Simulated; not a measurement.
Notes on SrNiH3

```xyz
5
Lattice="3.7212 -0.0238 0.0038 -0.0238 3.7157 0.0110 0.0038 0.0110 3.7418" Properties=species:S:1:pos:R:3 pbc="T T T"
H     1.8504    3.7085    3.7366
H     0.0017    1.8697    3.7387
H     0.0058    3.7127    1.8921
Sr    1.8543    1.8368    1.8825
Ni    3.6932    3.6691    0.0214
```

Method: PBEsol, spin-orbit coupling; PAW, plane waves to 420 eV, 5×5×5 (shifted by 0, 0, 0.5 steps) mesh, fermi-dirac occupations (width 0.1 eV), atoms fixed.

The state carries no moments; the state need not be the lowest.

Q: Metal or insulator?

A: It is a metal, with about 1.7 states/eV a cell as the mean within 0.25 eV of the Fermi level, mostly Ni d (54 %) and H s (26 %).

Q: Which element gives electrons and which takes them?

A: Bader charges in e: Sr +1.36, Ni -0.04, H -0.44. In the mean Sr gives up most and H takes most.

Q: Is it stable against the elements?

A: -0.46 eV an atom against the elements' usual phases (free molecules for gases, crystals otherwise, with no correction for O₂ or N₂), so it is bound against them; other compounds may still compete. Relaxing would lower it.

Q: Which atom feels the largest force, and which way?

A: The largest is on Ni5: 0.11 eV/Å, components (0.08, 0.05, -0.06). It makes 116° with the line to a nearest neighbour, H2 at 1.83 Å.

Q: Is the cell too large or too small?

A: The pressure is -6.3 GPa (compression positive), so with the atoms held at these fractions the cell would first shrink. The principal stresses -7.0, -6.3, -5.6 GPa differ, so its shape would change too.

Origin: a cell with a point defect, so it need not be a known compound. Caveats: the k mesh is coarse if the cell is a metal; the SCF threshold is loose for a stress.

The run behind this (5 atoms in its input) needed 57 s (wall time) on 2 threads (processor not recorded). The program was a development build.
